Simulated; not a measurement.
An ordered 8-atom cell of In2AsN on the zincblende lattice (Cm), relaxed with r2SCAN. It is monoclinic, Cm (No. 8); a = 12.912 Å, b = 3.912 Å, c = 6.812 Å, β = 100.8° in the conventional setting, 21.13 Å³ an atom. N has 4 In at 2.18–2.25 Å; As has 4 In at 2.59–2.63 Å; N has 4 In at 2.17–2.26 Å; As has 4 In at 2.58–2.63 Å; In has 2 N at 2.25 Å and 2 As at 2.60–2.63 Å; In has 2 N at 2.21 Å and 2 As at 2.59 Å; In has 3 N at 2.18–2.26 Å and 1 As at 2.63 Å; In has 1 N at 2.17 Å and 3 As at 2.58–2.61 Å.

```yaml
crystal:
  lattice:
    - [6.45586, -1.95609, -0.05081]
    - [6.45586, 1.95609, -0.05081]
    - [-1.22643, 0.00000, 6.70107]
  atoms:
    - { symbol: N, position: [0.00396, 0.00396, 0.01537] }
    - { symbol: As, position: [0.49618, 0.49618, 0.48797] }
    - { symbol: N, position: [0.74090, 0.74090, 0.23221] }
    - { symbol: As, position: [0.25700, 0.25700, 0.77143] }
    - { symbol: In, position: [0.46151, 0.46151, 0.85669] }
    - { symbol: In, position: [0.91421, 0.91421, 0.26220] }
    - { symbol: In, position: [0.17518, 0.17518, 0.09690] }
    - { symbol: In, position: [0.70105, 0.70105, 0.52723] }
```

The questions ask for values computed with an electronic-structure code on this geometry. No magnetic order and no zero-point or thermal motion; the cell was built from a prototype and may be hypothetical.

Given (8×8×4 mesh): PBE gives no gap: the lowest nominally empty band dips 0.08 eV below the top of the last filled one (its bottom at A–Γ (0.70 of the way from A), the top at Y₂), so the cell is a metal or semimetal at this level.

Question: How does the gap change from PBE to PBE+SOC (8×8×4)?

Answer: PBE+SOC gives no gap: the lowest nominally empty band dips 0.06 eV below the top of the last filled one (its bottom at A–Γ (0.70 of the way from A), the top at Y₂), so the cell is a metal or semimetal at this level.

Question: How does the gap change from PBE to r2SCAN (8×8×4)?

Answer: r2SCAN gives no gap: the lowest nominally empty band dips 0.05 eV below the top of the last filled one (its bottom at A–Γ (0.70 of the way from A), the top at Y₂), so the cell is a metal or semimetal at this level.

Question: What do these levels agree on?

Answer: No level opens a gap, but no hybrid is among them, and semilocal functionals can close a real gap.

Only the levels marked +SOC include spin-orbit coupling.

Where an edge lies off the special points, it is a point of the mesh or the k point where a search put PBE's edge or least direct gap, reused for the other functionals, whose own edges may lie a little apart.

Cost: 5 timed runs behind this (inputs of 8 atoms) took 24 s to 2.5 min of wall time each (median 1.7 min), on 4 threads of Arm Neoverse V2. For example: PBE band structure, 24 s; r2SCAN single point, 43 s; PBE relaxation, 1.7 min; r2SCAN relaxation, 2 min. Launch command: `dft run input.yaml --threads 4 --pin off --max-ram 6451MiB --backend cpu --events-out ev --progress --plain --runs-dir out`. Each time covers all that its run computed. The hosts were shared with other jobs. The program was a development build.
